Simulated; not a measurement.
# Is this CsH structure a true minimum?

The structure comes from a generated guess, relaxed at this level; another structure or a mixture of phases may lie lower.

All numbers below come from DFT PBE, scalar-relativistic, plane waves, PAW. Settings: cutoff 420 eV, Γ-centred mesh 6×6×6 on the computed 4-atom cell, Gaussian smearing of 0.02 eV; no spin polarisation.

The cell below (4 atoms, space group Cmcm (No. 63)) is relaxed within its symmetry.

```
Cs H
1.0
     2.05424   -6.14710    0.00000
     2.05424    6.14710    0.00000
     0.00000    0.00000    4.93993
Cs H
2 2
Direct
  0.12293 0.87707 0.25000
  0.87707 0.12293 0.75000
  0.37889 0.62111 0.25000
  0.62111 0.37889 0.75000
```

For the test a repeat of it with 8 atoms (edges 4.94, 6.48, 8.22 Å) was strained at random (σ = 1.5 % a component), the atoms were moved at random (σ = 0.05 Å), and all was relaxed again on a coarse 4×2×2 mesh (in the run’s order of axes) with 0.10 eV smearing, with no symmetry imposed.

Question: Does it come back?

Answer: It doesn't return. The energy falls by 36 meV/atom on that mesh, the volume changes by 7.4 %, and the end has space group R-3m (No. 166) at a loose tolerance. Relaxed again on an 8×8×8 mesh with 0.02 eV smearing, the new structure lies 42 meV/atom below the first (mesh in the axes of the run's cell; the cell below is made exact in the group named). Space group Fm-3m (No. 225), cubic, a = 6.431 Å. Cs has 6 H at 3.22 Å; H has 6 Cs at 3.22 Å.

```
CELL_PARAMETERS angstrom
0.00000 3.21568 3.21568
3.21568 0.00000 3.21568
3.21568 3.21568 0.00000
ATOMIC_POSITIONS crystal
Cs 0.50000 0.50000 0.50000
H 0.00000 0.00000 0.00000
```

Wall time of the runs, where recorded: PBE single point (8 atoms), 6 s; PBE cell relaxation (3 runs, 2 to 8 atoms), 13 to 77 s each. They ran on one thread of Arm Neoverse V1. Launch command: `dft run input.yaml --threads 1 --pin off --max-ram 3072MiB --backend cpu --events-out ev --progress --plain --runs-dir out`. The times give a sense of scale, and aren't a controlled comparison. The hosts were shared with other jobs. The program was a development build.
